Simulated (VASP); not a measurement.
# AlAs in VASP: one cell, several levels of theory

AlAs built on the zincblende prototype, under +4.0 % strain along z alone is computed at one geometry. Runs: PBE, r2SCAN. The results are then set beside those of the unnamed code for the same cell.

Code: VASP 6.6.1. PAW datasets, plane waves. (Simulation; spin polarisation is off.)

## Step 1: The cell

The cell comes from an earlier relaxation with r2SCAN in another program, then strained, with the atoms relaxed again.

It is tetragonal, I-4m2 (No. 119); a = 4.015 Å, c = 5.905 Å in the conventional setting, 23.80 Å³ an atom. Near Al stand 4 As at 2.49 Å; near As stand 4 Al at 2.49 Å.

As a file:

Space group I-4m2 (No. 119). a = 4.015 Å, b = 4.015 Å, c = 5.905 Å, α = 90.00°, β = 90.00°, γ = 90.00°
| atom | site | symmetry | x | y | z |
| --- | --- | --- | --- | --- | --- |
| Al | 2a | -4m2 | 0.0000 | 0.0000 | 0.0000 |
| As | 2d | -4m2 | 0.5000 | 0.0000 | 0.2500 |

## Step 2: Single point with PBE

INCAR reads:

```
ENCUT = 520.000000
SIGMA = 0.020000
EDIFF = 1.00e-07
GGA = PE
PREC = Accurate
IBRION = -1
ISIF = 2
ISMEAR = -1
NBANDS = 11
NELM = 120
NSW = 0
LASPH = .TRUE.
LCHARG = .TRUE.
LELF = .TRUE.
LWAVE = .FALSE.
LREAL = .FALSE.
```

KPOINTS reads:

```
KPOINTS created by Atomic Simulation Environment
0
Gamma
8 8 8
0 0 0
```

KPOINTS_OPT reads:

```
special points
7
Reciprocal
0.0000000000 0.0000000000 0.0000000000 1
-0.5000000000 -0.5000000000 0.0000000000 1
-0.3750000000 -0.3750000000 0.2500000000 1
-0.3750000000 0.0000000000 0.3750000000 1
0.0000000000 0.0000000000 0.5000000000 1
-0.5000000000 -0.2500000000 0.2500000000 1
0.0000000000 0.5000000000 0.5000000000 1
```

POSCAR reads:

```
Al As
 1.0000000000000000
     0.0000000000000000    2.8389246376999999    2.9524816232000002
     2.8389246376999999    0.0000000000000000    2.9524816232000002
     2.8389246376999999    2.8389246376999999    0.0000000000000000
 Al  As
   1   1
Cartesian
  0.0000000000000000  0.0000000000000000  0.0000000000000000
  1.4194623188500000  1.4194623188500000  1.4762408116000001
```

Potentials: the recommended PBE PAW datasets, 8 valence electrons in the neutral cell.

Command:

```sh
$ mpirun -np 1 vasp_std
```

Printed to the terminal (iteration lines stand in OSZICAR):

```text
POSCAR found type information on POSCAR AlAs
 POSCAR found :  2 types and       2 ions
 LDA part: xc-table for (Slater+PW92), standard interpolation
 POSCAR, INCAR and KPOINTS ok, starting setup
 FFT: planning ... GRIDC
 FFT: planning ... GRID_SOFT
 FFT: planning ... GRID
 WAVECAR not read
 entering main loop
 Start KPOINTS_OPT (optional k-point list driver)
k-point batch [1-7\7]
```

OSZICAR:

```text
N       E                     dE             d eps       ncg     rms          rms(c)
DAV:   1     0.141347201710E+02    0.14135E+02   -0.28943E+03  1298   0.541E+02
DAV:   2    -0.861780788622E+01   -0.22753E+02   -0.21858E+02  1663   0.860E+01
DAV:   3    -0.958358548272E+01   -0.96578E+00   -0.96427E+00  1658   0.180E+01
DAV:   4    -0.959101913374E+01   -0.74337E-02   -0.74330E-02  1510   0.188E+00
DAV:   5    -0.959116983312E+01   -0.15070E-03   -0.15070E-03  1627   0.260E-01    0.308E+00
DAV:   6    -0.940652224556E+01    0.18465E+00   -0.34959E-01  1430   0.210E+00    0.178E+00
DAV:   7    -0.937733789383E+01    0.29184E-01   -0.15944E-01  1487   0.155E+00    0.669E-01
DAV:   8    -0.937794570331E+01   -0.60781E-03   -0.11197E-02  1442   0.486E-01    0.113E-01
DAV:   9    -0.937804454464E+01   -0.98841E-04   -0.44098E-04  1580   0.116E-01    0.640E-02
DAV:  10    -0.937819334622E+01   -0.14880E-03   -0.20649E-04  1422   0.758E-02    0.798E-03
DAV:  11    -0.937819685237E+01   -0.35062E-05   -0.22439E-05  1584   0.196E-02    0.543E-03
DAV:  12    -0.937819703230E+01   -0.17993E-06   -0.21221E-06  1493   0.724E-03    0.193E-03
DAV:  13    -0.937819724600E+01   -0.21370E-06   -0.17112E-07  1594   0.222E-03    0.132E-03
DAV:  14    -0.937819722528E+01    0.20721E-07   -0.26092E-08   815   0.740E-04
   1 F= -.93781972E+01 E0= -.93781972E+01  d E =-.780081E-12
       N       E                     dE             ncg
DAV:   1     0.566838743488E+03   -0.15406E+04      154
DAV:   2     0.412841672634E+03   -0.15400E+03      218
DAV:   3     0.406278873347E+03   -0.65628E+01      222
DAV:   4     0.406237079175E+03   -0.41794E-01      197
DAV:   5     0.406236600255E+03   -0.47892E-03      206
DAV:   6     0.406236587752E+03   -0.12503E-04      199
DAV:   7     0.406236587344E+03   -0.40843E-06      203
DAV:   8     0.406236587331E+03   -0.12811E-07      162
```

The lines after F= are the extra pass for the points of KPOINTS_OPT, at fixed density; their E is not a total energy.

From OUTCAR:

```text
k-points           NKPTS =     59   k-points in BZ     NKDIM =     59   number of bands    NBANDS=     11

   NELECT =       8.0000    total number of electrons

   dimension x,y,z NGX =    30 NGY =   30 NGZ =   30
   dimension x,y,z NGXF=    60 NGYF=   60 NGZF=   60

  energy-cutoff  :      520.00
  volume of cell :       47.59
      direct lattice vectors                 reciprocal lattice vectors
     0.000000000  2.838924638  2.952481623    -0.176123027  0.176123027  0.169349064
     2.838924638  0.000000000  2.952481623     0.176123027 -0.176123027  0.169349064
     2.838924638  2.838924638  0.000000000     0.176123027  0.176123027 -0.169349064

 k-points in reciprocal lattice and weights: KPOINTS created by Atomic Simulation Env
   0.00000000  0.00000000  0.00000000       0.002
   0.12500000  0.00000000  0.00000000       0.016
   0.25000000  0.00000000  0.00000000       0.016
   0.37500000  0.00000000  0.00000000       0.016
   0.50000000  0.00000000  0.00000000       0.008
   0.12500000  0.12500000  0.00000000       0.004
   0.25000000  0.12500000  0.00000000       0.016
   0.37500000  0.12500000  0.00000000       0.016
[... 51 more k-points ...]

 E-fermi :   4.0036

 k-point     1 :       0.0000    0.0000    0.0000
  band No.  band energies     occupation
      1      -8.1107      2.00000
      2       3.3576      2.00000
      3       3.5581      2.00000
      4       3.5581      2.00000
      5       5.1598      0.00000
      6       7.6794      0.00000
      7       7.6794      0.00000
      8       7.7458      0.00000
      9      12.0237      0.00000
     10      12.1223      0.00000
     11      12.7567      0.00000

 k-point     2 :       0.1250    0.0000    0.0000
  band No.  band energies     occupation
      1      -7.9670      2.00000
      2       2.0611      2.00000
      3       3.2574      2.00000
      4       3.4213      2.00000
      5       5.9833      0.00000
      6       7.9016      0.00000
      7       7.9564      0.00000
      8       8.1149      0.00000
      9      11.5508      0.00000
     10      12.0978      0.00000
     11      12.8280      0.00000

 k-point     3 :       0.2500    0.0000    0.0000
  band No.  band energies     occupation
      1      -7.5705      2.00000
      2       0.1875      2.00000
      3       2.9166      2.00000
      4       3.1501      2.00000
      5       5.8859      0.00000
      6       8.2477      0.00000
      7       8.3717      0.00000
      8       9.6628      0.00000
      9      11.6263      0.00000
     10      11.8119      0.00000
     11      12.7931      0.00000

 k-point     4 :       0.3750    0.0000    0.0000
  band No.  band energies     occupation
      1      -7.0639      2.00000
      2      -1.2778      2.00000
      3       2.6441      2.00000
      4       2.9336      2.00000
      5       5.5529      0.00000
      6       8.1292      0.00000
      7       8.3682      0.00000
      8      11.0411      0.00000
      9      12.7401      0.00000
     10      12.8663      0.00000
     11      13.2372      0.00000

 k-point     5 :       0.5000    0.0000    0.0000
  band No.  band energies     occupation
      1      -6.7977      2.00000
      2      -1.8723      2.00000
      3       2.5445      2.00000
      4       2.8551      2.00000
      5       5.4234      0.00000
      6       8.0248      0.00000
      7       8.2823      0.00000
      8      11.1580      0.00000
      9      14.1847      0.00000
     10      14.6665      0.00000
     11      15.1034      0.00000

 k-point     6 :       0.1250    0.1250    0.0000
  band No.  band energies     occupation
      1      -7.9276      2.00000
      2       1.9743      2.00000
      3       3.1115      2.00000
      4       3.1115      2.00000
      5       6.5845      0.00000
      6       7.1639      0.00000
      7       8.4389      0.00000
      8       8.4389      0.00000
      9      10.4672      0.00000
     10      13.0090      0.00000
     11      13.0893      0.00000

 k-point     7 :       0.2500    0.1250    0.0000
  band No.  band energies     occupation
      1      -7.6207      2.00000
      2       0.6160      2.00000
      3       2.6651      2.00000
      4       2.7692      2.00000
      5       6.7733      0.00000
      6       7.4666      0.00000
      7       8.9434      0.00000
      8       9.0779      0.00000
      9      10.6632      0.00000
     10      12.8968      0.00000
     11      13.9623      0.00000

 k-point     8 :       0.3750    0.1250    0.0000
  band No.  band energies     occupation
      1      -7.1404      2.00000
      2      -0.8307      2.00000
      3       2.1135      2.00000
      4       2.5806      2.00000
      5       6.4963      0.00000
      6       7.7834      0.00000
      7       9.1711      0.00000
      8       9.7575      0.00000
      9      12.3144      0.00000
     10      13.6004      0.00000
     11      13.6685      0.00000

 k-point     9 :       0.5000    0.1250    0.0000
  band No.  band energies     occupation
      1      -6.7512      2.00000
      2      -1.7044      2.00000
      3       1.7147      2.00000
      4       2.6056      2.00000
      5       6.3530      0.00000
      6       7.7494      0.00000
      7       8.8823      0.00000
      8      11.2900      0.00000
      9      12.8954      0.00000
     10      14.5858      0.00000
     11      14.6127      0.00000

 k-point    10 :      -0.3750    0.1250    0.0000
  band No.  band energies     occupation
      1      -6.8274      2.00000
      2      -1.5264      2.00000
      3       1.5870      2.00000
      4       2.8269      2.00000
      5       6.4117      0.00000
      6       7.9662      0.00000
      7       8.6712      0.00000
      8      11.0949      0.00000
      9      12.4554      0.00000
     10      13.1200      0.00000
     11      14.9303      0.00000

 k-point    11 :      -0.2500    0.1250    0.0000
  band No.  band energies     occupation
      1      -7.2817      2.00000
      2      -0.4025      2.00000
      3       1.7829      2.00000
      4       3.1621      2.00000
      5       6.6476      0.00000
      6       8.2396      0.00000
      7       8.4927      0.00000
      8       9.6476      0.00000
      9      11.1230      0.00000
     10      13.0934      0.00000
     11      14.1788      0.00000

[... the tables of k-points 12 to 59 left out ...]

  Total        0.0190545      0.0190545     -0.6746714      0.0000000      0.0000000     -0.0000000
  in kB        0.6414788      0.6414788    -22.7131810      0.0000000      0.0000000     -0.0000000
  external PRESSURE =      -7.1434078 kB  Pullay stress =       0.0000000 kB

 POSITION                                       TOTAL-FORCE (eV/Angst)
 -----------------------------------------------------------------------------------
      0.00000      0.00000      0.00000         0.000000      0.000000      0.000000
      1.41946      1.41946      1.47624        -0.000000     -0.000000     -0.000000
 -----------------------------------------------------------------------------------
    total drift:                               -0.000000     -0.000000     -0.000000

  FREE ENERGIE OF THE ION-ELECTRON SYSTEM (eV)
  ---------------------------------------------------
  free  energy   TOTEN  =        -9.3781972253 eV

  energy  without entropy=       -9.3781972253  energy(sigma->0) =       -9.37819723
```

Hardware: 1 MPI rank of Intel Xeon Platinum 8488C, shared host.

The levels at the points of KPOINTS_OPT are read from vasprun.xml.

Near the gap, in eV above the top of the last filled band v; c is the band after it:

```csv
point,v−1,v,c,c+1
Γ,0.00,0.00,1.60,4.12
X,-1.96,-1.96,1.58,2.46
U,-3.29,-1.61,2.38,5.10
K,-3.29,-1.87,2.10,4.65
L,-1.01,-0.70,1.87,4.47
W,-3.06,-2.73,4.35,5.40
```

PBE gives an indirect gap of 1.39 eV, from Γ to (0.00, 0.50, 0.50); the least direct gap is 1.60 eV. The pressure is -0.71 GPa; the forces vanish within 0.01 eV/Å.

Axes a, b and c in the maps are those of this run's conventional cell (a, b, c = 4.015, 4.015, 5.905 Å).

Density in a lattice plane of the grid's cell (edges 4.01 and 5.90 Å, at 0.000 of the third edge), which holds Al and As.

Ten even steps from '0' (-0.29 e/Å³) to '9' (0.65 e/Å³):
```
3344444333444443
4444433333334444
4444333333333444
4444333333333444
4433333333333334
3333333333333333
3333333333333333
3333333333333333
3333333333333333
3333334444433333
3333445565544333
3334457888754433
3334578888875433
3345688535886543
4446797202797644
4456899535998654
4556899989998655
4456778888877654
3455666666666554
2344554444455443
```
Columns run along the first of these edges and rows up along the second, over one cell in 16 and 20 even steps from the bottom left corner. Atoms in the plane (fractional): Al at (0.00, 0.00), As at (0.50, 0.25).

ELF in the same plane.

Ten even steps from ' ' (0.00) to '@' (0.92):
```
    ..::====----------====::..  
....::::::::....  ....::::::::..
====----::..          ..::----==
==----::..              ..::----
::::::..                  ..::::
......                      ....
                                
                                
          ....::--::....        
        ..--==++++++==--..      
      ..--++**######**++--..    
    ..--++##%%%%%%%%%%##++--..  
  ..::++##%%%%%%##%%%%%%##++::..
..::==**%%%%##**++**##%%%%**==::
::--**%%%%%%##++--++##%%%%%%**--
==++%%@@@@@@%%**++**%%@@@@@@%%++
==**%%@@@@@@@@%%##%%@@@@@@@@%%**
..==%%@@@@@@@@%%%%%%@@@@@@@@%%==
  ::**@@@@@@%%%%##%%%%@@@@@@**::
    ::++####****++****####++::  
```
Columns run along the first of these edges and rows up along the second, over one cell in 16 and 20 even steps from the bottom left corner. Atoms in the plane (fractional): Al at (0.00, 0.00), As at (0.50, 0.25).

Both are smooth fields of the valence electrons: close to the nuclei they are not physical.

The highest ELF values outside the cores: 0.93 on the Al–As line, 1.1 Å from Al.

(Part 1 of 2 ends here.)

Wall-clock times with 2 atoms in the input: PBE single point, 24 s; r2SCAN single point, 80 s. They ran on one MPI rank of Intel Xeon Platinum 8488C. Each time covers all that its run computed. The machines were shared, so the times are rough.
